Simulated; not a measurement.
Sn, hcp: geometry optimisation

Computed with an electronic-structure code, DFT, r2SCAN, plane waves (500 eV) with PAW, scalar-relativistic. The PAW files were generated under PBE, with cores re-solved for the functional.

k-point mesh 11×11×6, Fermi-Dirac smearing 0.1 eV, no spin polarisation. Cell and atoms relax.

Starting structure:

```
Sn
1.0
     3.40987    0.00000    0.00000
    -1.70493    2.95303    0.00000
     0.00000    0.00000    5.56831
Sn
2
Direct
  0.33333 0.66667 0.25000
  0.66667 0.33333 0.75000
```

Problem. The pressure at the start is -1.8 GPa. By how much does the volume change?

Solution. From 28.03 to 26.99 Å³ per atom, -3.7 %. The final cell has a = 3.342 Å, c = 5.580 Å (c/a = 1.669).

Problem. How much energy does the relaxation gain?

Solution. 8.5 meV per atom.

Path of the relaxation (the plane waves are chosen anew near the end, which can shift the energy a little):

```json
{"step": "0", "E − E(final) (meV/atom)": "8.54", "V (Å³/atom)": "28.035", "P (GPa)": "-1.79", "max force (eV/Å)": "0.000"}
{"step": "1", "E − E(final) (meV/atom)": "0.13", "V (Å³/atom)": "26.836", "P (GPa)": "0.30", "max force (eV/Å)": "0.000"}
{"step": "2", "E − E(final) (meV/atom)": "-0.02", "V (Å³/atom)": "26.992", "P (GPa)": "-0.01", "max force (eV/Å)": "0.000"}
{"step": "3", "E − E(final) (meV/atom)": "0.00", "V (Å³/atom)": "26.992", "P (GPa)": "-0.01", "max force (eV/Å)": "0.000"}
```

The r2SCAN relaxation behind this (2 atoms in its input) took 50 s of wall time on one thread of Intel Xeon Platinum 8259CL (Skylake/Cascade Lake). Command: `dft run input.yaml --threads 1 --pin off --max-ram 3584MiB --backend cpu --events-out ev --progress --plain --runs-dir out`. The host was shared, and the program was a development build.
